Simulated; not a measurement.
# Structure optimisation: zinc, fcc

Method: DFT, LDA (PW92), plane waves (420 eV) with PAW, scalar-relativistic. (PAW data from PBE, frozen cores regenerated.)

k-point mesh 14×14×14, Fermi-Dirac smearing 0.1 eV, no spin polarisation. Cell and atoms relax.

Starting structure:

```yaml
crystal:
  lattice:
    - [0.0, 1.9665497572, 1.9665497572]
    - [1.9665497572, 0.0, 1.9665497572]
    - [1.9665497572, 1.9665497572, 0.0]
  atoms:
    - { symbol: Zn, position: [0.0, 0.0, 0.0] }
hamiltonian:
  xc: lda
  pseudopotentials:
    kind: paw
    paw:
      Zn: "pseudopotentials/Zn.paw"
basis:
  ecutwfc: 420
  fft_grid_basis: typed
kpoints:
  mp_grid: { grid: [14, 14, 14], shift: [0, 0, 0] }
magnetization:
  spin_polarized: false
scf:
  occupations: { method: fermi_dirac, width: 0.1 }
relax:
  max_steps: 60
  f_tol: 0.01
  cell: {}
```

**Question.** What cell does the relaxation end in?

**Answer.** Fm-3m with a = 3.786 Å; 13.56 Å³ per atom against 15.21 at the start (-10.8 %).

**Question.** How much energy does the relaxation gain?

**Answer.** 49.3 meV per atom.

The run behind this took 3.6 s on 2 threads (processor not recorded). The program was a development build.
